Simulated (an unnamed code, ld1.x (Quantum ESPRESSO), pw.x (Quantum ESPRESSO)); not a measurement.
**Equation-of-state test of one TM potential (gold (Au))**

gold, norm-conserving Troullier–Martins (Kleinman–Bylander form), made with ld1.x (Quantum ESPRESSO) 7.5 (LDA (PW92), scalar-relativistic). Core [Xe] 4f14, reference 5d10 6s1 6p0. Waves: 6s (bound): rc 2.50 bohr; 5d (bound): rc 1.75 bohr; 6p (bound, empty): rc 2.80 bohr. Local part: the p channel. Core correction: none.

Atomic tests: cutoffs needed: 45 Ry and 60 Ry (the cutoffs (Ry, on a coarse ladder) from which the occupation-weighted sum of valence levels, in a spherical-Bessel basis at the reference potential, stays within 10 and 1 mRy of its value at 400 Ry); ghost test: no extra level below or beside the all-electron valence levels (s, d, p, f tested) (spherical-Bessel basis up to 400 Ry, 20 bohr box); largest excitation error: -1190 meV (all-electron minus pseudo) for 5d7 6s0 6p0, out of 7 test configurations.

Crystal test: bcc Au in pw.x 7.5, no spin, 14³ k-points, Fermi–Dirac smearing 0.01 Ry, cutoffs 75/300 Ry. The lattice is a test structure that the element need not adopt, and mesh and smearing are coarse.

pw.x input:

```
&control
  calculation='scf', prefix='x', pseudo_dir='./', outdir='./tmp', tstress=.true., disk_io='none'
/
&system
  ibrav=0, nat=1, ntyp=1, ecutwfc=75, ecutrho=300, nbnd=13,
  occupations='smearing', smearing='fd', degauss=0.01
/
&electrons
  conv_thr=1e-09, mixing_beta=0.4, electron_maxstep=70
/
ATOMIC_SPECIES
Au 1.0 Au.UPF
CELL_PARAMETERS angstrom
  -1.60690376 1.60690376 1.60690376
  1.60690376 -1.60690376 1.60690376
  1.60690376 1.60690376 -1.60690376
ATOMIC_POSITIONS crystal
Au 0.0000 0.0000 0.0000
K_POINTS automatic
14 14 14 0 0 0
```

```bash
pw.x < Au.scf.in > Au.scf.out
```

How does the run end?

It converges; the pressure is 17.26 GPa against 0.01 GPa from all-electron LAPW. The largest radius (2.80 bohr) exceeds half the bond length (2.63 bohr), so the spheres overlap, which is one possible source of error among others. This is a poor potential for the solid. The log shows:

```
     using ibrav=0 with symmetry is DISCOURAGED, use correct ibrav instead
     lattice parameter (alat)  =       5.2596  a.u.
     unit-cell volume          =     112.0021 (a.u.)^3
     number of electrons       =        11.00
     number of Kohn-Sham states=           13
     kinetic-energy cutoff     =      75.0000  Ry
     charge density cutoff     =     300.0000  Ry
     scf convergence threshold =      1.0E-09
     Exchange-correlation= PW
     number of k points=   104  Fermi-Dirac smearing, width (Ry)=  0.0100
     iteration #  1     ecut=    75.00 Ry     beta= 0.40
     total energy              =     -66.91798141 Ry
     estimated scf accuracy    <       0.06132721 Ry
     iteration #  2     ecut=    75.00 Ry     beta= 0.40
     total energy              =     -66.92486583 Ry
     estimated scf accuracy    <       0.00224669 Ry
     iteration #  3     ecut=    75.00 Ry     beta= 0.40
     total energy              =     -66.92524384 Ry
     estimated scf accuracy    <       0.00006985 Ry
     iteration #  4     ecut=    75.00 Ry     beta= 0.40
     total energy              =     -66.92524462 Ry
     estimated scf accuracy    <       0.00000059 Ry
     iteration #  5     ecut=    75.00 Ry     beta= 0.40
     total energy              =     -66.92524463 Ry
     estimated scf accuracy    <       0.00000002 Ry
     iteration #  6     ecut=    75.00 Ry     beta= 0.40
     the Fermi energy is    16.3600 ev
!    total energy              =     -66.92524463 Ry
     estimated scf accuracy    <          1.5E-10 Ry
     smearing contrib. (-TS)   =      -0.00109605 Ry
     The total energy is F=E-TS. E is the sum of the following terms:
     one-electron contribution =       8.82717523 Ry
     hartree contribution      =       7.22779403 Ry
     xc contribution           =     -10.47268217 Ry
     ewald contribution        =     -72.50643567 Ry
     convergence has been achieved in   6 iterations
          total   stress  (Ry/bohr**3)                   (kbar)     P=      172.62
     Message from routine punch:
     Nothing written, as per user request (disk_io='none')
```

One of the runs behind this took 3.6 s (wall time) on one thread of Arm Neoverse V1. The machine was shared with other jobs, which can slow a run.
